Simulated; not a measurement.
**Pd3PtS8 (P-3m1)**

Theory: DFT PBE, scalar-relativistic, plane waves, PAW.

Cutoff 420 eV; k points 6×6×4 on the computed 12-atom cell (Γ-centred); Gaussian smearing, width 0.02 eV; no spin polarisation.

The structure is relaxed at this level of theory with its symmetry kept, and needn't be the ground state of this composition.

Space group P-3m1 (No. 164). a = 7.123 Å, b = 7.123 Å, c = 6.413 Å, α = 90.00°, β = 90.00°, γ = 120.00°
```json
{"atom": "Pd", "site": "3e", "symmetry": ".2/m.", "x": "0.5000", "y": "0.5000", "z": "0.0000"}
{"atom": "Pt", "site": "1a", "symmetry": "-3m.", "x": "0.0000", "y": "0.0000", "z": "0.0000"}
{"atom": "S", "site": "6i", "symmetry": ".m.", "x": "0.8337", "y": "0.6674", "z": "0.8072"}
{"atom": "S", "site": "2d", "symmetry": "3m.", "x": "0.3333", "y": "0.6667", "z": "0.8072"}
```

Problem. Formation energy from the elements' standard states (uncorrected)?

Solution. -0.231 eV/atom.

Problem. Kohn–Sham band gap?

Solution. 0.91 eV, indirect from (0.250, 0.250, 0.000) to (0.000, -0.495, 0.328).

Problem. Orbital (Löwdin) character of the top 1 eV of the valence band?

Solution. S 3p 78 %, Pd 4d 13 %, Pt 5d 7 %.

Problem. Orbital (Löwdin) character of the lowest 1 eV of the conduction band?

Solution. S 3p 66 %, Pd 4d 25 %.

Problem. Electron masses at the edge by direction of the standard setting (m_e; one valley, along these axes only; no spin-orbit coupling)?

Solution. x: 0.54; y: 0.26; z: 1.1.

Problem. Hole masses at the edge by direction of the standard setting (m_e; one valley, along these axes only; no spin-orbit coupling)?

Solution. x: 0.92; y: 1.1; z: 1.5.

Spin-orbit coupling is left out, which matters for the bands of heavy elements. The cell holds layers, chains or molecules and no dispersion correction was added, so their binding is poorly described.

The cell was found from a structure generator's guess, not taken from experiment. Kohn–Sham gaps at this level usually fall short of measured ones. Löwdin shares on free-atom orbitals overweight diffuse shells in the empty bands.

Wall-clock times with 12 atoms in the input, where recorded: PBE cell relaxation, 9.2 s; PBE single point, 26 s. They ran on 4 threads of Intel Xeon 6975P-C (Granite Rapids). Launch command: `dft run input.yaml --threads 4 --pin off --max-ram 8192MiB --backend cpu --events-out ev --progress --plain --runs-dir out`. This isn't a like-for-like benchmark. The hosts were shared with other jobs. The program was a development build.
